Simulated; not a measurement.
**MoSe2: how the settings move a single-point run**

Question: which choices in the input matter for MoSe2? The cell is built on a prototype (CdI2 type) and needn't be the phase found in nature.

Program: an electronic-structure code. Level of theory: reference: DFT, r2SCAN, plane waves, PAW. These are calculated values, not measurements.

1 further run of the same task is left out (it didn't finish).

**1. The system as given**

Symmetry: P-3m1, No. 164, trigonal system. The conventional cell has a = 3.303 Å, b = 3.303 Å, c = 6.520 Å, α = 90.00°, β = 90.00°, γ = 120.00°. Mo (site symmetry -3m) is surrounded by 6 Se at 2.54 Å. Around Se (site symmetry 3m) lie 3 Mo at 2.54 Å.

Coordinates:

```
CELL_PARAMETERS angstrom
3.30285 0.00000 0.00000
-1.65143 2.86035 0.00000
0.00000 0.00000 6.52006
ATOMIC_POSITIONS crystal
Mo 0.00000 0.00000 0.00000
Se 0.33333 0.66667 0.25842
Se 0.66667 0.33333 0.74158
```

**2. Baseline**

input.yaml reads:

```yaml
crystal:
  lattice:
    - [3.3028517916, 0.0, 0.0]
    - [-1.6514258958, 2.8603535564, 0.0]
    - [0.0, 0.0, 6.5200580427]
  atoms:
    - { symbol: Mo, position: [0.0, 0.0, 0.0] }
    - { symbol: Se, position: [0.3333333333, 0.6666666667, 0.2584225787] }
    - { symbol: Se, position: [0.6666666667, 0.3333333333, 0.7415774213] }
kpoints:
  mp_grid: { grid: [6, 6, 4] }
hamiltonian:
  xc: r2scan
scf:
  occupations: { method: fermi_dirac, width: 0.02 }
  n_extra_bands: 4
output:
  forces: true
  stress: true
  eigenvalues: true
```

Launch:

```sh
$ dft run input.yaml --threads 4 --pin off --max-ram 3686MiB --backend cpu --events-out ev --progress --plain --runs-dir out
```

The main lines of its log:

```text
[...]
Basis set: ecut = 500 eV, 1535 PW (Γ), exchange–correlation on 100×100×192 points (64 copies of the dense FFT grid, shifted against one another)
[...]
k-points: 24 of 144
[...]
SCF iter   1: F=—  HF=-15925.332119 eV  |F-HF|=—  |Δ(HF+E_count)|=         —  Δρ=1.36e-2  dr2=3.23e-1  dr2_τ=3.39e-2  ethr=1.77e-3  ⟨swp⟩=6.2  Hψ=2571  notcnv=0
preconditioner: auto → LDOS  [insulator: Δε(μ)=0.058 eV  Ē_g=8.065 eV  σ=0.020 eV  W_gap=0.55  n_scr=22 (ndim 8)  ℏωp=20.1 eV  f_vac=0.039  D(μ)=0.95/eV (n_scr^D=2)  ε∞_Penn≈7.2  β→1.0]
SCF iter   2: F=—  HF=-15925.401839 eV  |F-HF|=—  |Δ(HF+E_count)|=   6.97e-2  Δρ=1.78e-2  dr2=6.42e-1  dr2_τ=5.24e-2  ethr=7.02e-4  ⟨swp⟩=2.5  Hψ=1117  notcnv=0  defer=1
[...]
SCF iter   6: F=—  HF=-15925.323146 eV  |F-HF|=—  |Δ(HF+E_count)|=   3.93e-6  Δρ=2.85e-5  dr2=5.36e-7  dr2_τ=5.55e-8  ethr=1.08e-8  ⟨swp⟩=2.0  Hψ=941  notcnv=0  defer=1
SCF iter   7: F=-15925.323147 eV  HF=-15925.323146 eV  |F-HF|=4.34e-8  |Δ(HF+E_count)|=   7.42e-7  Δρ=7.00e-6  dr2=2.56e-8  dr2_τ=2.87e-9  ethr=2.17e-10  ⟨swp⟩=6.3  Hψ=2976  notcnv=0
[...]
SCF converged after 7 iterations
Free energy (F): -15925.323147 eV
[...]
E sigma→0 (E₀):  -15925.322363 eV
[...]
Fermi energy:    12.523071 eV
[...]
  P = ⅓ Tr σ = 1.2966 GPa (12.966 kbar)
[...]
```

Wall time 3.2 s (4 threads of Arm Neoverse N1, shared host); peak memory 0.57 GiB.

**3. Variant: occupations.method methfessel_paxton, occupations.width 0.5**

Changes to input.yaml since step 2:

```diff
@@ -14,3 +14,3 @@
 scf:
-  occupations: { method: fermi_dirac, width: 0.02 }
+  occupations: { method: methfessel_paxton, width: 0.5 }
   n_extra_bands: 4
```

Launch:

```sh
$ dft run input.yaml --threads 4 --pin off --max-ram 3686MiB --backend cpu --events-out ev --progress --plain --runs-dir out
```

The program printed, cut to the lines that bear on the results:

```text
Warning: RAYON_NUM_THREADS=4 ignored (pool sized by the plan → 4); use --threads N
scf.n_extra_bands = 4 over 23 filled bands (N_el = 46.0): the run solves 27 bands
[...]
Pseudopotentials: kind: paw
Pseudopotential: Mo, paw, valence charge 14, recommended cutoff 500 eV (meta_gga), Mo.paw
Pseudopotential: Se, paw, valence charge 16, recommended cutoff 500 eV (meta_gga), Se.paw
Functional definition: r2SCAN
[...]
Crystal: 3 atoms, lattice volume = 61.597 Å³
Basis set: ecut = 500 eV, 1535 PW (Γ), exchange–correlation on 100×100×192 points (64 copies of the dense FFT grid, shifted against one another)
Bands: 27, of which v1, the nominal top of the filled ones, is band 23 counted from 1 (22 counted from 0)
Symmetry: 12 space group operations
Space group: P-3m1 (ITA 164), of the structure as read, at distance tolerance 3.9e-5 Å
k-points: 24 of 144
[...]
SCF iter   1: F=—  HF=-15925.318512 eV  |F-HF|=—  |Δ(HF+E_count)|=         —  Δρ=1.39e-2  dr2=3.36e-1  dr2_τ=3.47e-2  ethr=1.77e-3  ⟨swp⟩=5.0  Hψ=2332  notcnv=0
[...]
SCF iter   7: F=-15925.306711 eV  HF=-15925.306711 eV  |F-HF|=3.16e-8  |Δ(HF+E_count)|=   8.10e-7  S|Δr|=    0.00e0  Δρ=5.66e-6  dr2=1.34e-8  dr2_τ=1.98e-9  ethr=2.17e-10  ⟨swp⟩=6.2  Hψ=2817  notcnv=0
[...]
SCF converged after 7 iterations
Stability not checked: this state was not tested for a lower state beside it, because cold or Methfessel-Paxton smearing, or corrected tetrahedra, fill the levels in a way that the test cannot read (fill_not_monotonic; see scf.lower_state_search)
Free energy (F): -15925.306711 eV
[...]
E sigma→0 (E₀):  -15925.318928 eV
Entropy (-TS):   0.048867 eV (16.289 meV/atom)
Fermi energy:    12.438454 eV
Step filling:    the computed levels leave a gap of 0.0000 eV = 0.0 smearing widths at the electron count; against every level under it full and every level over it empty, smearing changes F+E_penalty+E_count by +15.248 meV and its σ→0 estimate by +3.031 meV
[...]
--- Forces (eV/Å), atoms counted from 1 ---
  atom   1  Mo    -0.00000000    -0.00000000     0.00000000
  atom   2  Se     0.00000000    -0.00000000    -0.04136571
  atom   3  Se     0.00000000     0.00000000     0.04136571
[...]
--- Stress (GPa, compression-positive) ---
        1.026601       0.000000       0.000000
       -0.000000       1.026601      -0.000000
        0.000000      -0.000000       1.486443
  P = ⅓ Tr σ = 1.1799 GPa (11.799 kbar)
--- Band table (eV; the first three rows and the last of 24) ---
  k-point 0: bands = ["-51.2275", "-36.6698", "-36.6698", "-36.6694", "-36.6694", "-36.6306", "-36.6306", "-36.6304", "-36.6304", "-36.6133", "-36.6127", "-24.5683", "-24.4940", "-24.4940", "-3.3436", "-2.0463", "5.4390", "8.9710", "8.9710", "10.7065", "10.8912", "11.5473", "11.5473", [...]
[...]
```

Wall time 3.2 s (4 threads of Arm Neoverse N1, shared host); peak memory 0.57 GiB.

Changing the smearing moves the energy by +1.1 meV/atom (σ→0 values).

**4. Variant: symmetry.detect false**

Changes to input.yaml since step 2:

```diff
@@ -9,2 +9,3 @@
     - { symbol: Se, position: [0.6666666667, 0.3333333333, 0.7415774213] }
+  symmetry: { detect: false }
 kpoints:
```

Launch:

```sh
$ dft run input.yaml --threads 4 --pin off --max-ram 3686MiB --backend cpu --events-out ev --progress --plain --runs-dir out
```

The program printed, cut to the lines that bear on the results:

```text
Warning: RAYON_NUM_THREADS=4 ignored (pool sized by the plan → 4); use --threads N
scf.n_extra_bands = 4 over 23 filled bands (N_el = 46.0): the run solves 27 bands
[...]
[... 4 set-up lines as earlier in the session ...]
[...]
Crystal: 3 atoms, lattice volume = 61.597 Å³
Basis set: ecut = 500 eV, 1535 PW (Γ), exchange–correlation on 100×100×192 points (64 copies of the dense FFT grid, shifted against one another)
Bands: 27, of which v1, the nominal top of the filled ones, is band 23 counted from 1 (22 counted from 0)
Symmetry: 1 space group operations
k-points: 76 of 144 (time reversal used)
[...]
SCF iter   1: F=—  HF=-15925.332144 eV  |F-HF|=—  |Δ(HF+E_count)|=         —  Δρ=1.36e-2  dr2=3.23e-1  dr2_τ=3.39e-2  ethr=1.77e-3  ⟨swp⟩=6.3  Hψ=8141  notcnv=0
[...]
SCF iter   7: F=-15925.323147 eV  HF=-15925.323146 eV  |F-HF|=4.33e-8  |Δ(HF+E_count)|=   7.20e-7  Δρ=6.99e-6  dr2=2.56e-8  dr2_τ=2.79e-9  ethr=2.17e-10  ⟨swp⟩=6.2  Hψ=9424  notcnv=0
[...]
SCF converged after 7 iterations
Free energy (F): -15925.323147 eV
[...]
E sigma→0 (E₀):  -15925.322363 eV
Entropy (-TS):   -0.001566 eV (-0.522 meV/atom)
Fermi energy:    12.523071 eV
[...]
--- Forces (eV/Å), atoms counted from 1 ---
  atom   1  Mo    -0.00000005    -0.00000010     0.00000022
  atom   2  Se    -0.00000002    -0.00000002    -0.03072027
  atom   3  Se     0.00000002     0.00000002     0.03072018
[...]
--- Stress (GPa, compression-positive) ---
        1.114813      -0.000000       0.000000
       -0.000000       1.114814      -0.000000
        0.000000      -0.000000       1.660206
  P = ⅓ Tr σ = 1.2966 GPa (12.966 kbar)
--- Band table (eV; the first three rows and the last of 76) ---
[... band rows left out ...]
[...]
```

Wall time 12 s (4 threads of Arm Neoverse N1, shared host); peak memory 0.57 GiB.

Energy and cycle count are those of the reference, so the change (use of symmetry) left the result and the number of cycles as they were. Cost: 12 s against 3.2 s.

**5. Variant: mp_grid.grid [8, 8, 1]**

Changes to input.yaml since step 2:

```diff
@@ -10,3 +10,3 @@
 kpoints:
-  mp_grid: { grid: [6, 6, 4] }
+  mp_grid: { grid: [8, 8, 1] }
 hamiltonian:
```

Launch:

```sh
$ dft run input.yaml --threads 4 --pin off --max-ram 3686MiB --backend cpu --events-out ev --progress --plain --runs-dir out
```

The program printed, cut to the lines that bear on the results:

```text
Warning: RAYON_NUM_THREADS=4 ignored (pool sized by the plan → 4); use --threads N
scf.n_extra_bands = 4 over 23 filled bands (N_el = 46.0): the run solves 27 bands
[...]
[... 4 set-up lines as earlier in the session ...]
[...]
Crystal: 3 atoms, lattice volume = 61.597 Å³
Basis set: ecut = 500 eV, 1535 PW (Γ), exchange–correlation on 100×100×192 points (64 copies of the dense FFT grid, shifted against one another)
Bands: 27, of which v1, the nominal top of the filled ones, is band 23 counted from 1 (22 counted from 0)
[... 2 set-up lines as earlier in the session ...]
k-points: 10 of 64
[...]
SCF iter   1: F=—  HF=-15925.281210 eV  |F-HF|=—  |Δ(HF+E_count)|=         —  Δρ=1.54e-2  dr2=3.34e-1  dr2_τ=3.39e-2  ethr=1.77e-3  ⟨swp⟩=6.2  Hψ=1076  notcnv=0
[...]
SCF iter   8: F=-15925.272568 eV  HF=-15925.272568 eV  |F-HF|=1.45e-9  |Δ(HF+E_count)|=   2.26e-9  Δρ=2.06e-6  dr2=2.75e-9  dr2_τ=4.46e-10  ethr=2.17e-10  ⟨swp⟩=4.1  Hψ=874  notcnv=0
[...]
SCF converged after 8 iterations
Free energy (F): -15925.272568 eV
[...]
E sigma→0 (E₀):  -15925.270055 eV
Entropy (-TS):   -0.005026 eV (-1.675 meV/atom)
Fermi energy:    12.603765 eV
[...]
--- Forces (eV/Å), atoms counted from 1 ---
  atom   1  Mo     0.00000000     0.00000000     0.00000000
  atom   2  Se     0.00000000    -0.00000000    -0.01923178
  atom   3  Se    -0.00000000     0.00000000     0.01923178
[...]
--- Stress (GPa, compression-positive) ---
        2.261495      -0.000000       0.000000
       -0.000000       2.261495      -0.000000
       -0.000000      -0.000000      -0.112192
  P = ⅓ Tr σ = 1.4703 GPa (14.703 kbar)
--- Band table (eV; the first three rows and the last of 10) ---
[... band rows left out ...]
[...]
```

Run time: 2.5 s. Hardware: 4 threads of Arm Neoverse N1, shared host; peak memory 0.52 GiB.

Changing the k-point mesh moves the energy by +16.9 meV/atom. Sampling errors of the energy have no fixed sign.

**6. Changing settings: mp_grid.shift [0.5, 0.5, 0.5]**

Changes to input.yaml since step 2:

```diff
@@ -10,3 +10,3 @@
 kpoints:
-  mp_grid: { grid: [6, 6, 4] }
+  mp_grid: { grid: [6, 6, 4], shift: [0.5, 0.5, 0.5] }
 hamiltonian:
```

Launch:

```sh
$ dft run input.yaml --threads 4 --pin off --max-ram 3686MiB --backend cpu --events-out ev --progress --plain --runs-dir out
```

The program printed, cut to the lines that bear on the results:

```text
Warning: crystal.symmetry: narrowed to the stabiliser of the k-point mesh — unitary ops 12 → 4; excluded 8 operations that carry a point of the 6×6×4 mesh (shift [0.5, 0.5, 0.5]) off the mesh (the run samples exactly the mesh kpoints.mp_grid names, as under crystal.symmetry.detect: false, [...]
Warning: RAYON_NUM_THREADS=4 ignored (pool sized by the plan → 4); use --threads N
scf.n_extra_bands = 4 over 23 filled bands (N_el = 46.0): the run solves 27 bands
[...]
[... 4 set-up lines as earlier in the session ...]
[...]
Crystal: 3 atoms, lattice volume = 61.597 Å³
Basis set: ecut = 500 eV, 1535 PW (Γ), exchange–correlation on 100×100×192 points (64 copies of the dense FFT grid, shifted against one another)
Bands: 27, of which v1, the nominal top of the filled ones, is band 23 counted from 1 (22 counted from 0)
Symmetry: 4 space group operations
k-points: 42 of 144
[...]
SCF iter   1: F=—  HF=-15925.314512 eV  |F-HF|=—  |Δ(HF+E_count)|=         —  Δρ=1.27e-2  dr2=2.79e-1  dr2_τ=3.20e-2  ethr=1.77e-3  ⟨swp⟩=6.2  Hψ=4507  notcnv=0
[...]
SCF iter   7: F=-15925.309952 eV  HF=-15925.309952 eV  |F-HF|=3.04e-8  |Δ(HF+E_count)|=   7.55e-7  Δρ=7.60e-6  dr2=3.95e-8  dr2_τ=1.37e-9  ethr=2.17e-10  ⟨swp⟩=6.0  Hψ=5007  notcnv=0
[...]
SCF converged after 7 iterations
Free energy (F): -15925.309952 eV
[...]
E sigma→0 (E₀):  -15925.309152 eV
Entropy (-TS):   -0.001599 eV (-0.533 meV/atom)
Fermi energy:    12.476325 eV
[...]
--- Forces (eV/Å), atoms counted from 1 ---
  atom   1  Mo     0.00000000     0.00000000     0.00000000
  atom   2  Se     0.01633015    -0.00942821    -0.04088820
  atom   3  Se    -0.01633015     0.00942821     0.04088820
[...]
--- Stress (GPa, compression-positive) ---
        1.473795      -0.197833       0.083890
       -0.197833       1.245358      -0.048434
        0.083892      -0.048435       0.865420
  P = ⅓ Tr σ = 1.1949 GPa (11.949 kbar)
--- Band table (eV; the first three rows and the last of 42) ---
[... band rows left out ...]
[...]
```

It took 4.8 s on 4 threads of Arm Neoverse N1, shared host; peak memory 0.6 GiB.

Changing the k-point mesh moves the energy by +4.4 meV/atom. Sampling errors of the energy have no fixed sign. Cost: 4.8 s against 3.2 s.

**7. Variant: dispersion d4**

Changes to input.yaml since step 2:

```diff
@@ -13,2 +13,3 @@
   xc: r2scan
+  dispersion: d4
 scf:
```

Launch:

```sh
$ dft run input.yaml --threads 4 --pin off --max-ram 3686MiB --backend cpu --events-out ev --progress --plain --runs-dir out
```

The program printed, cut to the lines that bear on the results:

```text
Warning: RAYON_NUM_THREADS=4 ignored (pool sized by the plan → 4); use --threads N
scf.n_extra_bands = 4 over 23 filled bands (N_el = 46.0): the run solves 27 bands
[...]
[... 4 set-up lines as earlier in the session ...]
[...]
Crystal: 3 atoms, lattice volume = 61.597 Å³
Basis set: ecut = 500 eV, 1535 PW (Γ), exchange–correlation on 100×100×192 points (64 copies of the dense FFT grid, shifted against one another)
Bands: 27, of which v1, the nominal top of the filled ones, is band 23 counted from 1 (22 counted from 0)
[... 2 set-up lines as earlier in the session ...]
k-points: 24 of 144
[...]
SCF iter   1: F=—  HF=-15925.816906 eV  |F-HF|=—  |Δ(HF+E_count)|=         —  Δρ=1.36e-2  dr2=3.23e-1  dr2_τ=3.39e-2  ethr=1.77e-3  ⟨swp⟩=6.2  Hψ=2571  notcnv=0
[...]
SCF iter   7: F=-15925.807933 eV  HF=-15925.807933 eV  |F-HF|=4.34e-8  |Δ(HF+E_count)|=   7.42e-7  Δρ=7.00e-6  dr2=2.56e-8  dr2_τ=2.87e-9  ethr=2.17e-10  ⟨swp⟩=6.3  Hψ=2976  notcnv=0
[...]
SCF converged after 7 iterations
Free energy (F): -15925.807933 eV
[...]
E sigma→0 (E₀):  -15925.807150 eV
Entropy (-TS):   -0.001566 eV (-0.522 meV/atom)
Fermi energy:    12.523071 eV
[...]
--- Forces (eV/Å), atoms counted from 1 ---
  atom   1  Mo    -0.00000000    -0.00000000     0.00000000
  atom   2  Se    -0.00000000    -0.00000000    -0.02488455
  atom   3  Se     0.00000000     0.00000000     0.02488455
[...]
--- Stress (GPa, compression-positive) ---
       -0.036403       0.000000      -0.000000
        0.000000      -0.036403      -0.000000
        0.000000      -0.000000       0.511846
  P = ⅓ Tr σ = 0.1463 GPa (1.463 kbar)
--- Band table (eV; the first three rows and the last of 24) ---
[... band rows left out ...]
[...]
```

Wall time 3.2 s (4 threads of Arm Neoverse N1, shared host); peak memory 0.57 GiB.

The energy moves by -161.6 meV/atom, nearly all of it the dispersion term itself (-161.6 meV/atom); that offset belongs to the model and is no gain or loss of stability; the pressure goes from 1.3 to 0.1 GPa.

**8. A further run, with the input changed**

Changes to input.yaml since step 2:

```diff
@@ -14,3 +14,3 @@
 scf:
-  occupations: { method: fermi_dirac, width: 0.02 }
+  occupations: { method: fixed }
   n_extra_bands: 4
```

Launch:

```sh
$ dft run input.yaml --threads 4 --pin off --max-ram 3686MiB --backend cpu --events-out ev --progress --plain --runs-dir out
```

The program printed, cut to the lines that bear on the results:

```text
Warning: RAYON_NUM_THREADS=4 ignored (pool sized by the plan → 4); use --threads N
scf.n_extra_bands = 4 over 23 filled bands (N_el = 46.0): the run solves 27 bands
[...]
[... 4 set-up lines as earlier in the session ...]
[...]
Crystal: 3 atoms, lattice volume = 61.597 Å³
Basis set: ecut = 500 eV, 1535 PW (Γ), exchange–correlation on 100×100×192 points (64 copies of the dense FFT grid, shifted against one another)
Bands: 27, of which v1, the nominal top of the filled ones, is band 23 counted from 1 (22 counted from 0)
[... 2 set-up lines as earlier in the session ...]
k-points: 24 of 144
[...]
SCF iter   1: F=—  HF=-15925.284714 eV  |F-HF|=—  |Δ(HF+E_count)|=         —  Δρ=1.18e-2  dr2=2.49e-1  dr2_τ=3.10e-2  ethr=1.77e-3  ⟨swp⟩=4.6  Hψ=2207  notcnv=0  defer=41
[...]
SCF iter   7: F=-15925.282573 eV  HF=-15925.282573 eV  |F-HF|=6.16e-8  |Δ(HF+E_count)|=   3.27e-6  Δρ=9.50e-6  dr2=3.13e-8  dr2_τ=3.74e-9  ethr=2.17e-10  ⟨swp⟩=6.5  Hψ=3261  notcnv=0
WARN: a fill by count may have filled part of one level: at k-index 22 the highest filled band, 12.806925 eV, and the lowest empty band, 12.806925 eV, stand 1.776e-15 eV apart, within the solve's uncertainty, 3.162e-4 eV. If they are one level, whatever splits it, however little, can move [...]
SCF converged after 7 iterations
Free energy (F): -15925.282573 eV
[...]
E sigma→0 (E₀):  -15925.282573 eV
Fermi energy:    13.138607 eV
[...]
--- Forces (eV/Å), atoms counted from 1 ---
  atom   1  Mo     0.00000000    -0.00000000     0.00000000
  atom   2  Se     0.00000000    -0.00000000    -0.00889890
  atom   3  Se     0.00000000     0.00000000     0.00889890
[...]
--- Stress (GPa, compression-positive) ---
        1.005488       0.000000      -0.000000
       -0.000000       1.005488      -0.000000
       -0.000000      -0.000000       1.937228
  P = ⅓ Tr σ = 1.3161 GPa (13.161 kbar)
--- Band table (eV; the first three rows and the last of 24) ---
[... band rows left out ...]
[...]
```

Run time: 3.5 s. Hardware: 4 threads of Arm Neoverse N1, shared host; peak memory 0.56 GiB.

**9. Checking the result**

The run converged and reported no error, with warnings (band overlap at count, metallic iterate, unresolved pair at count). Its log warns: «a fill by count may have filled part of one level: at k-index 22 the highest filled band, 12.806925 eV, and the lowest empty band, 12.806925 eV ...»

Look at the input: scf.occupations.method is fixed; scf.occupations.width is missing. What could go wrong: fixed occupations where they can't hold. It still converged here, which does not make the setting sound.

To undo it: set scf.occupations.method to fermi_dirac and scf.occupations.width to 0.02.

Changing the smearing moves the energy by +13.3 meV/atom (σ→0 values), and the largest force goes from 0.03 to 0.01 eV/Å.

**10. All runs together**

| run | ending | energy change | pressure (GPa) | gap (eV) | force (eV/Å) | cycles | time |
| --- | --- | --- | --- | --- | --- | --- | --- |
| reference | converged | 0 | 1.3 | 0.00 | 0.03 | 7 | 3.2 s |
| 1: occupations.method methfessel_paxton, occupations.width 0.5 | converged | +1.1 meV/atom (σ→0) | 1.2 | 0.00 | 0.04 | 7 | 3.2 s |
| 2: symmetry.detect false | converged | 0.0 meV/atom | 1.3 | 0.00 | 0.03 | 7 | 12 s |
| 3: mp_grid.grid [8, 8, 1] | converged | +16.9 meV/atom | 1.5 | 0.00 | 0.02 | 8 | 2.5 s |
| 4: mp_grid.shift [0.5, 0.5, 0.5] | converged | +4.4 meV/atom | 1.2 | 0.00 | 0.05 | 7 | 4.8 s |
| 5: dispersion d4 | converged | -161.6 meV/atom (offset of the dispersion model) | 0.1 | 0.00 | 0.02 | 7 | 3.2 s |
| 6: occupations.method fixed, width left out | converged | +13.3 meV/atom (σ→0) | 1.3 | 0.00 | 0.01 | 7 | 3.5 s |

Residual by cycle in the longest SCF loop of each run; runs are numbered as in the table. The quantity is the density residual dr2, in eV.

| cycle | reference | run 1 | run 2 | run 3 | run 4 | run 5 | run 6 |
| --- | --- | --- | --- | --- | --- | --- | --- |
| 1 | 0.323 | 0.336 | 0.323 | 0.334 | 0.279 | 0.323 | 0.249 |
| 2 | 0.642 | 0.361 | 0.642 | 0.00973 | 0.138 | 0.642 | 0.0215 |
| 3 | 0.0259 | 0.00125 | 0.0259 | 0.00901 | 0.00196 | 0.0259 | 0.00254 |
| 4 | 1.2e-4 | 4.2e-5 | 1.1e-4 | 0.00178 | 3.2e-5 | 1.2e-4 | 7.6e-5 |
| 5 | 5.0e-6 | 5.5e-6 | 5.0e-6 | 7.1e-5 | 2.6e-6 | 5.0e-6 | 1.6e-5 |
| 6 | 5.4e-7 | 4.3e-7 | 5.4e-7 | 7.4e-7 | 3.4e-7 | 5.4e-7 | 1.7e-6 |
| 7 | 2.6e-8 | 1.3e-8 | 2.6e-8 | 1.0e-7 | 4.0e-8 | 2.6e-8 | 3.1e-8 |
| 8 | - | - | - | 2.7e-9 | - | - | - |

Run 6 forced a fixed filling on bands that overlap, as the log warns, so it is not on the ground state. Of the variants the dearest is «symmetry.detect false» (12 s), the cheapest «mp_grid.grid [8, 8, 1]» (2.5 s), on a shared host. The reference has no spin polarisation; with Mo present, a magnetic state may lie lower.
